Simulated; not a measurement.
Method: DFT PBE, scalar-relativistic, plane waves, PAW. All cells share a 420 eV cutoff and Γ-centred k meshes spaced at most about 0.3 Å⁻¹ (about 0.25 or finer for metals, 2π included). No spin polarisation.

These are static total energies at zero pressure.

Question: Order these relaxed structures of InReS₄ by energy, lowest first, with the energy over the lowest of them.
A.

```
In Re S
1.0
     3.03346    0.00000    0.00000
     0.00000    3.03346    0.00000
     0.00000    0.00000   13.76958
In Re S
1 1 4
Cartesian
  0.0000 0.0000 0.0000
  1.5167 1.5167 6.8848
  1.5167 1.5167 1.7025
  0.0000 0.0000 8.3155
  0.0000 0.0000 5.4540
  1.5167 1.5167 12.0671
```

B.

```
In Re S
1.0
     4.20895    0.00000    0.00000
     0.00000    4.20895    0.00000
     0.00000    0.00000    6.32884
In Re S
1 1 4
Cartesian
  0.0000 0.0000 0.0000
  2.1045 2.1045 3.1644
  2.1045 0.0000 4.5364
  0.0000 2.1045 1.7924
  2.1045 0.0000 1.7924
  0.0000 2.1045 4.5364
```

Answer: B (0 meV/atom), A (200 meV/atom). Forms: B P4/mmm; A P4/mmm. Counting S atoms around In and Re (those within 1.25 times the shortest such distance or 1.15 times the sum of covalent radii): B has In 8, Re 8; A has In 8, Re 8. Both come from invented guesses.

No dispersion correction is applied, so the spacing and binding between layers, chains or molecules are poorly described (P4/mmm at 21.1 Å³/atom), and this can change margins and order among such cells. These runs have no spin–orbit coupling, which can matter for Re. Cells relaxed within their symmetry can be saddle points. Some candidate types were left out of the draw beforehand, so a known form may be missing.
